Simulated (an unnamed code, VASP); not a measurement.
# Two plane-wave programs on Ni

```
Ni
1.0
     1.21298   -3.40052    0.00000
     1.21298    3.40052    0.00000
     0.00000    0.00000    2.65182
Ni
2
Direct
  0.86700 0.13300 0.25000
  0.13300 0.86700 0.75000
```

Alike in both runs: task relaxation of cell and atoms; functional PBE; k mesh 8 × 8 × 6; occupations gaussian, width 0.1 eV; collinear spin.

|  | VASP | unnamed code |
| --- | --- | --- |
| version | VASP 6.6.1 | unnamed code |
| potentials or method | VASP PAW PBE potentials, release 64 (Ni) | scalar-relativistic, plane waves, PAW |
| plane-wave cutoff (eV) | 600 | 420 |
| valence electrons in the cell | 20 | 36 |

|  | VASP | unnamed code | unnamed code less VASP |
| --- | --- | --- | --- |
| gap on the k mesh at the Fermi level, each at its own relaxed structure (eV) | none | none | - |
| net moment per atom (μB) | 0.68 | 0.69 | +0.006 |
| size of the moment on the site where the two differ most (μB) | 0.69 | 0.73 | +0.034 |
| relaxed volume (Å³/atom) | 11.48 | 11.48 | +0.003 |
| relaxed cell length with the largest relative difference (Å) | 4.021 | 4.012 | -0.0093 |
| energy change over the relaxation (meV/atom) | -121 | -125 | -3.7 |

Site moments also hang on the region over which each program counts them. A gap of «none» marks a metal or a gap that the smearing closes. The two sets of potentials don't hold the same shells in valence.

Caveats: the k mesh is coarse (spacing up to 0.39 Å⁻¹), so the values aren't converged.
